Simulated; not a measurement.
SrO (zincblende) at its r2SCAN geometry, run at 3 levels of theory. The cell comes from a prototype generator: it can be a known phase or a hypothetical one. Spin polarisation is off.

The r2SCAN input:
```yaml
crystal:
  lattice:
    - [0.0, 2.7922805133, 2.7922805133]
    - [2.7922805133, 0.0, 2.7922805133]
    - [2.7922805133, 2.7922805133, 0.0]
  atoms:
    - { symbol: Sr, position: [0.0, 0.0, 0.0] }
    - { symbol: O, position: [0.25, 0.25, 0.25] }
kpoints:
  mp_grid: { grid: [8, 8, 8] }
  band_path:
    path:
      - [0.0, 0.0, 0.0]
      - [-0.5, -0.5, 0.0]
      - [-0.375, -0.375, 0.25]
      - [-0.375, 0.0, 0.375]
      - [0.0, 0.0, 0.5]
      - [-0.5, -0.25, 0.25]
      - [0.25, -0.5, -0.25]
    npoints: 1
hamiltonian:
  xc: r2scan
scf:
  occupations: { method: fixed }
  n_extra_bands: 4
output:
  forces: true
  stress: true
  eigenvalues: true
  write_density: true
  write_potential: true
  elf: true
  volumetric_format: npy
```

Main results, then, where recorded, the levels near the gap in eV from the Fermi energy (columns number the bands from 0), one row a point of the path (Γ, X, U, K, L, W, W):
```
Crystal: 2 atoms, lattice volume = 43.542 Å³
Symmetry: 24 space group operations
Space group: F-43m (ITA 216)
```
```
Basis set: ecut = 500 eV, 1067 PW (Γ)
k-points: 29 of 512 (time reversal used)
SCF converged after 7 iterations
Free energy (F): -4126.634299 eV
Fermi energy:    4.883212 eV
--- Stress (GPa, compression-positive) ---
       -0.008829       0.000000       0.000000
        0.000000      -0.008829       0.000000
        0.000000       0.000000      -0.008829
  P = ⅓ Tr σ = -0.0088 GPa (-0.088 kbar)
```
```tsv
band_4	band_5	band_6	band_7	band_8	band_9	band_10
-14.448	-0.844	-0.844	-0.844	2.889	8.728	8.728
-13.288	-1.404	-0.009	-0.009	4.923	6.225	10.359
-13.233	-1.035	-0.206	-0.166	4.927	6.438	8.848
-13.233	-1.035	-0.206	-0.166	4.927	6.438	8.848
-13.619	-0.702	-0.529	-0.529	5.636	7.617	8.215
-13.182	-0.701	-0.660	0.000	4.931	6.178	9.207
-13.182	-0.701	-0.660	0.000	4.931	6.178	9.207
```

With r2SCAN the valence top lies at W and the conduction bottom at Γ, 2.89 eV higher; the smallest vertical gap, at Γ, is 3.73 eV.

Task: Another run on the same cell gave
```
Basis set: ecut = 500 eV, 1067 PW (Γ)
k-points: 16 of 216 (time reversal used)
hybrid outer 1: dexx = +3.670e-4 eV, tail = 1.14e-7 eV
hybrid outer 2: dexx = +8.949e-10 eV, tail = 1.65e-9 eV, Δε = 2.01e-4 eV
hybrid SCF converged: 2 outer / 9 inner (+4 warm-up)
Free energy (F): -4126.333177 eV
Fermi energy:    4.353636 eV
--- Stress (GPa, compression-positive) ---
       -0.311588       0.000000       0.000000
        0.000000      -0.311588       0.000000
        0.000000       0.000000      -0.311588
  P = ⅓ Tr σ = -0.3116 GPa (-3.116 kbar)
```
```tsv
band_4	band_5	band_6	band_7	band_8	band_9	band_10
-14.641	-0.859	-0.859	-0.859	3.626	9.657	9.657
-13.515	-1.435	-0.008	-0.008	5.723	7.069	11.339
-13.458	-1.058	-0.212	-0.167	5.730	7.282	9.762
-13.458	-1.058	-0.212	-0.167	5.730	7.282	9.762
-13.860	-0.720	-0.536	-0.536	6.463	8.411	9.115
-13.404	-0.714	-0.679	0.003	5.730	7.018	10.145
-13.404	-0.714	-0.679	0.003	5.730	7.018	10.145
```
Which level of theory gave it?

Result: It is r2SCANh, judged by the exchange loop and the size of the gap (a near hybrid could fit too), on 6×6×6; the blocks that differ from the first input, but for the band path:
```yaml
kpoints:
  mp_grid: { grid: [6, 6, 6] }
hamiltonian:
  xc: r2scanh
```
The r2SCANh gap is indirect, 3.62 eV (W to Γ), below the direct gap of 4.48 eV at Γ. The mean stress, -0.3 GPa, is small, and the program warns that its thresholds are loose for a hybrid's stress.

PBE0. Against the first input these blocks differ (the band path and keys that only write files left aside):
```yaml
kpoints:
  mp_grid: { grid: [6, 6, 6] }
hamiltonian:
  xc: pbe0
```

```
Basis set: ecut = 420 eV, 869 PW (Γ)
k-points: 16 of 216 (time reversal used)
hybrid outer 1: dexx = +8.992e-3 eV, tail = 1.94e-5 eV
hybrid outer 2: dexx = +3.565e-7 eV, tail = 2.30e-8 eV, Δε = 3.60e-3 eV
hybrid SCF converged: 2 outer / 9 inner (+3 warm-up)
Free energy (F): -4116.531153 eV
Fermi energy:    3.780972 eV
--- Stress (GPa, compression-positive) ---
       -0.334757       0.000000       0.000000
        0.000000      -0.334757       0.000000
        0.000000       0.000000      -0.334757
  P = ⅓ Tr σ = -0.3348 GPa (-3.348 kbar)
```
```tsv
band_4	band_5	band_6	band_7	band_8	band_9	band_10
-14.688	-0.884	-0.884	-0.884	4.567	10.606	10.606
-13.508	-1.486	-0.008	-0.008	6.766	8.042	12.329
-13.451	-1.096	-0.222	-0.172	6.767	8.257	10.725
-13.451	-1.096	-0.222	-0.172	6.767	8.257	10.725
-13.870	-0.748	-0.551	-0.551	7.530	9.325	10.083
-13.395	-0.728	-0.717	0.003	6.771	7.979	11.133
-13.395	-0.728	-0.717	0.003	6.771	7.979	11.133
```

With PBE0 the valence top lies at W and the conduction bottom at Γ, 4.56 eV higher; the smallest vertical gap, at Γ, is 5.45 eV. The mean stress, -0.3 GPa, is small, and the program warns that its thresholds are loose for a hybrid's stress.

The hybrids run on coarser meshes, which limits their stresses and small splittings of levels.

Totals of different functionals can't be compared.

Spin-orbit coupling is left out.

Wall times with 2 atoms in the input: PBE band structure, 1.8 s; r2SCAN single point, 3 s; PBE relaxation, 5.3 s; r2SCAN relaxation, 7 s; PBE0 single point, 37 s; r2SCANh single point, 43 s. They ran on 2 threads of Arm Neoverse V1. Launch command: `dft run input.yaml --threads 2 --pin off --max-ram 2211MiB --backend cpu --events-out ev --progress --plain --runs-dir out`. This isn't a like-for-like benchmark. The hosts were shared, so the times are rough. The program was a development build.
